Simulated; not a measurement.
**Charge transition levels of Ga started on a Sr site in cubic perovskite SrHfO3**

Supercell of 40 atoms (a = 8.211 Å, b = 8.211 Å, c = 8.211 Å, α = 90.00°, β = 90.00°, γ = 90.00°), the single k point (¼, ¼, ¼) without its symmetry partners, the program with PAW and plane waves, without spin–orbit coupling. Each charge state was relaxed with PBEsol; other functionals are single points on PBEsol atoms; where several starts ran, each row takes the lowest. The valence top and gap of the host come from its small cell on a dense mesh, with the band extrema sought between the mesh points, lined up by the mean potential. Energies hold the monopole and alignment terms (assumed dielectric constant 26) and put the Fermi level at the host's valence top.

PBEsol (host gap 3.72 eV):

| charge | energy less that of q = +1 (eV) | moment (μB) | nearest atoms to the placed atom or the middle of the vacant sites (Å) |
| --- | --- | --- | --- |
| +1 | 0.000 | 0 (no spin) | O 1.91, O 1.93, O 1.93, O 1.97, O 2.92, O 2.92 |
| 0 | 2.332 | 1.0 | O 1.96, O 1.97, O 2.06, O 2.94, Hf 3.05, Hf 3.05 |

**Question.** Where do the PBEsol transition levels lie? A level (q/q′) is [E(q′) − E(q)]/(q − q′).

**Answer.** Among the charges computed, from the valence top: (+1/0) at 2.33 eV.

HSE06 (host gap 5.38 eV):

```csv
charge,energy less that of q = +1 (eV),moment (μB),nearest atoms to the placed atom or the middle of the vacant sites (Å)
+1,0.000,0 (no spin),"O 1.91, O 1.93, O 1.93, O 1.97, O 2.92, O 2.92"
0,3.370,1.0,"O 1.96, O 1.97, O 2.06, O 2.94, Hf 3.05, Hf 3.05"
```

**Question.** Where do the HSE06 transition levels lie? A level (q/q′) is [E(q′) − E(q)]/(q − q′).

**Answer.** Among the charges computed, from the valence top: (+1/0) at 3.37 eV.

**Question.** By HSE06 the formation energies against the elements at the valence top are 0.39 eV (q = +1), 3.75 eV (q = 0). Which of these states is stable with the Fermi level 2.69 eV above the valence top?

**Answer.** E(q) + q·E_F gives 3.08 eV (q = +1), 3.75 eV (q = 0), so q = +1 (charges beyond the list could lie lower).

The ideal cubic host may itself distort around the defect, which enters these energies.

Ga on the Sr site acts as a deep donor between the two charge states computed: the (+1/0) level lies in the upper part of the gap with both functionals, well below the conduction edge. The positive state corresponds to Ga³⁺ replacing Sr²⁺. The small ion is badly undersized for the cuboctahedral cage and moves off centre to form short Ga–O bonds.

In the neutral state the fourth-nearest oxygen lies at 2.94 Å instead of 1.97 Å, and one spin is unpaired. This suggests that the added electron occupies a localised, Ga 4s-derived state with Ga–O antibonding character, though some Hf 5d admixture is possible. A trivalent ion without such a low-lying s state, such as La³⁺, would more naturally give a shallow donor. HSE06 raises the level from 2.33 to 3.37 eV, probably largely because it lowers the valence top, and its relative position in the gap hardly changes.

Since Ga²⁺ is prone to disproportionation, the neutral state may be bypassed by a direct transition to Ga⁺ with a filled 4s shell, which these two charges cannot test.

Wall times: PBEsol single point (7 runs), 0.3 to 10 s each on 2 to 8 threads, plus one NVIDIA GB200 or GB300 GPU for 3 of the runs; HSE06 single point (9 runs), 3.9 s to 5.3 min each on 2 to 8 threads, plus one NVIDIA GB200 or GB300 GPU for 3 of the runs; PBEsol relaxation (2 runs, 40 atoms), 1.8 to 4.7 min each on 7 threads. They ran on 2 to 8 threads of Arm Neoverse V2 (where recorded), plus one NVIDIA GB200 or GB300 GPU for 6 of the runs. Launch command of the longest: `dft run in.yaml --threads 7 --pin off --max-ram 13300MiB --runs-dir r --events-out ev --progress --plain`. The times give a sense of scale, and aren't a controlled comparison. Some machines were shared, so the times are rough. The program was a development build.
